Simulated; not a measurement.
AlBAs₂ as one 8-atom ordering on the zincblende lattice, 8 atoms and 72 valence electrons in a cell of about 146 Å³, was run 7 times, each time on 4 threads of Intel(R) Xeon(R) Processor @ 2.50GHz (Skylake/Cascade Lake) (shared host). The times are single readings and vary with the host's load.

```json
{"run": "relaxation, PBE", "k mesh": "8×8×8", "irreducible k": "65", "cutoff (eV)": "420", "plane waves": "2909", "bands": "44", "SCF iterations": "60", "wall time": "3.1 min", "peak host memory (GiB)": "0.68"}
{"run": "relaxation, r2SCAN", "k mesh": "8×8×8", "irreducible k": "65", "cutoff (eV)": "500", "plane waves": "3717", "bands": "44", "SCF iterations": "35", "wall time": "3 min", "peak host memory (GiB)": "1"}
{"run": "bands, PBE", "k mesh": "8×8×8", "irreducible k": "65", "cutoff (eV)": "420", "plane waves": "2843", "bands": "42", "SCF iterations": "7", "wall time": "32 s", "peak host memory (GiB)": "0.64"}
{"run": "single point, r2SCAN", "k mesh": "8×8×8", "irreducible k": "65", "cutoff (eV)": "500", "plane waves": "3717", "bands": "42", "SCF iterations": "8", "wall time": "43 s", "peak host memory (GiB)": "0.91"}
{"run": "single point, HSE06", "k mesh": "4×4×4", "irreducible k": "13", "cutoff (eV)": "420", "plane waves": "2843", "bands": "42", "SCF iterations": "21", "wall time": "8.6 min", "peak host memory (GiB)": "2.6"}
{"run": "single point, PBE+SOC", "k mesh": "8×8×8", "irreducible k": "65", "cutoff (eV)": "420", "plane waves": "2843", "bands": "84", "SCF iterations": "10", "wall time": "2.6 min", "peak host memory (GiB)": "2.1"}
{"run": "single point, PBE0", "k mesh": "4×4×4", "irreducible k": "13", "cutoff (eV)": "420", "plane waves": "2843", "bands": "42", "SCF iterations": "23", "wall time": "9.1 min", "peak host memory (GiB)": "2.7"}
```

The slowest run (single point, PBE0) took about 17 times as long as the quickest (bands, PBE).

Only the levels marked +SOC include spin-orbit coupling.
